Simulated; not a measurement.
Relaxing an invented Be3Te structure

Method: DFT PBE, scalar-relativistic, plane waves, PAW. Cutoff 420 eV, Gaussian smearing, Γ-centred meshes. Cell and atoms relax first on a coarse mesh, the cell is then made exact in the group found at 0.06 to 0.08 Å, and last on a converged mesh; the steps can't lower the symmetry of their start. No spin polarisation.

This trial cell of Be3Te was written down by chemical analogy (P3, No. 143). Its size is a guess.

Space group P3 (No. 143). a = 3.970 Å, b = 3.970 Å, c = 12.800 Å, α = 90.00°, β = 90.00°, γ = 120.00°
```json
{"atom": "Be", "site": "1a", "symmetry": "3..", "x": "0.0000", "y": "0.0000", "z": "0.0000"}
{"atom": "Be", "site": "3d", "symmetry": "1", "x": "0.3333", "y": "0.3333", "z": "0.8670"}
{"atom": "Be", "site": "3d", "symmetry": "1", "x": "0.3333", "y": "0.0000", "z": "0.7270"}
{"atom": "Be", "site": "1c", "symmetry": "3..", "x": "0.6667", "y": "0.3333", "z": "0.5070"}
{"atom": "Be", "site": "1b", "symmetry": "3..", "x": "0.3333", "y": "0.6667", "z": "0.2530"}
{"atom": "Te", "site": "1a", "symmetry": "3..", "x": "0.0000", "y": "0.0000", "z": "0.5700"}
{"atom": "Te", "site": "1b", "symmetry": "3..", "x": "0.3333", "y": "0.6667", "z": "0.0630"}
{"atom": "Te", "site": "1c", "symmetry": "3..", "x": "0.6667", "y": "0.3333", "z": "0.3170"}
```

The zero of energy is the elements' standard structures at the same level; no fitted shifts are applied.

Question: Describe the relaxed structure.

Answer: The symmetry stays P3 (No. 143). The volume per atom grows by 4.7 %, from 14.6 to 15.2 Å³. The shortest distance goes from 2.16 Å (Be–Be) to 2.19 Å (Be–Be). Conventional cell: a = 3.907 Å, c = 13.842 Å. Around Be on a site of symmetry 3 lie 3 Be at 2.35 Å and 3 Te at 2.46 Å; Be on a site of symmetry 1 has 10 Be at 2.19–2.35 Å; Be on a second site of symmetry 1 has 9 Be at 2.20–2.28 Å and 1 Te at 2.79 Å; Be on a second site of symmetry 3 has 4 Te at 2.43 Å, 3 Be at 3.60 Å and 9 Be at 3.91–3.99 Å; Te on its first site is surrounded by 3 Be at 2.43 Å and 3 Be at 2.79 Å; 3 more sites not described.

```yaml
crystal:
  lattice:
    - [3.90673, 0.00000, 0.00000]
    - [-1.95336, 3.38333, 0.00000]
    - [0.00000, 0.00000, 13.84211]
  atoms:
    - { symbol: Be, position: [0.66667, 0.33333, 0.00586] }
    - { symbol: Be, position: [0.99094, 0.65705, 0.86315] }
    - { symbol: Be, position: [0.34295, 0.33389, 0.86315] }
    - { symbol: Be, position: [0.66611, 0.00906, 0.86315] }
    - { symbol: Be, position: [0.00268, 0.33196, 0.73408] }
    - { symbol: Be, position: [0.32928, 0.99732, 0.73408] }
    - { symbol: Be, position: [0.66804, 0.67072, 0.73408] }
    - { symbol: Be, position: [0.33333, 0.66667, 0.49165] }
    - { symbol: Be, position: [0.00000, 0.00000, 0.25381] }
    - { symbol: Te, position: [0.66667, 0.33333, 0.55604] }
    - { symbol: Te, position: [0.00000, 0.00000, 0.07703] }
    - { symbol: Te, position: [0.33333, 0.66667, 0.31591] }
```

Question: Give its energy and gap.

Answer: The formation energy is +0.02 eV/atom and the gap on the 12×12×4 mesh of the 12-atom cell is 0 eV (the bands overlap slightly).

The formation energy is too near zero to say whether this cell lies below the elements.

The last run used Gaussian smearing of 0.10 eV. Spin–orbit coupling, which can matter for Te, is left out. The zero gap may come from the functional, which often closes small gaps, or the cell may be a true semimetal. The reference form of Te is held partly by dispersion forces, which this level lacks. A later test with randomly moved atoms came back to the same energy, though modes that don't fit the test's cell weren't probed.

Time and hardware: of two of the runs behind this (PBE cell relaxation; inputs of 12 atoms), the shorter took 44 s of wall time and the longer 5.2 min, on one thread of Arm Neoverse V2. Launch command: `dft run input.yaml --threads 1 --pin off --max-ram 2560MiB --backend cpu --events-out ev --progress --plain --runs-dir out`. The hosts were shared, and the program was a development build.
